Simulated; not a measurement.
Several occupations of a rock salt lattice at one composition, 5 Zr, 5 W; 10 N. Sites, in fractions of the cell 2.277 2.277 4.555; -2.277 -2.277 4.555; 6.832 -4.555 2.277 Å:

| cell | sites |
| --- | --- |
| all | N (0.05 0.25 0.40), N (0.15 0.75 0.20), N (0.25 0.25 0.00), N (0.35 0.75 0.80), N (0.45 0.25 0.60), N (0.55 0.75 0.40), N (0.65 0.25 0.20), N (0.75 0.75 0.00), N (0.85 0.25 0.80), N (0.95 0.75 0.60), W (0.30 0.50 0.40), Zr (0.60 0.00 0.80), Zr (0.70 0.50 0.60) |
| 1 | W (0.10 0.50 0.80), W (0.40 0.00 0.20), W (0.50 0.50 0.00), W (0.90 0.50 0.20), Zr (0.00 0.00 0.00), Zr (0.20 0.00 0.60), Zr (0.80 0.00 0.40) |
| 2 | W (0.00 0.00 0.00), W (0.20 0.00 0.60), W (0.50 0.50 0.00), W (0.80 0.00 0.40), Zr (0.10 0.50 0.80), Zr (0.40 0.00 0.20), Zr (0.90 0.50 0.20) |
| 3 | W (0.20 0.00 0.60), W (0.40 0.00 0.20), W (0.80 0.00 0.40), W (0.90 0.50 0.20), Zr (0.00 0.00 0.00), Zr (0.10 0.50 0.80), Zr (0.50 0.50 0.00) |

Each was relaxed without symmetry on coarser meshes and computed once more. Method: DFT PBE, scalar-relativistic, plane waves, PAW.

Settings: cutoff 420 eV, Γ-centred mesh 7×7×4 on the computed 20-atom cell, Gaussian smearing of 0.10 eV; no spin polarisation.

Warren–Cowley parameters of the first shell of the sublattice with most elements (negative: unlike neighbours preferred):
```tsv
cell	W-Zr
1	0.00
2	-0.27
3	0.13
```

Forces of up to 0.10 eV/Å remain on the final mesh.

Problem. Which occupation is lowest in energy, and by how much?

Solution. Cells 1, 3 are lowest, within 8 meV/atom of each other and so too close to rank here.
```
cell E − E(lowest) (meV/atom) V (Å³/atom)
   1                       0.0        11.16
   3                       1.6        11.15
   2                      28.5        11.15
```

Spin–orbit coupling is left out, which can shift energies with elements as heavy as these.

Cost: 6 runs of about 67 core-minutes in all (earlier runs that led there not counted), on Arm Neoverse V1 (shared hosts).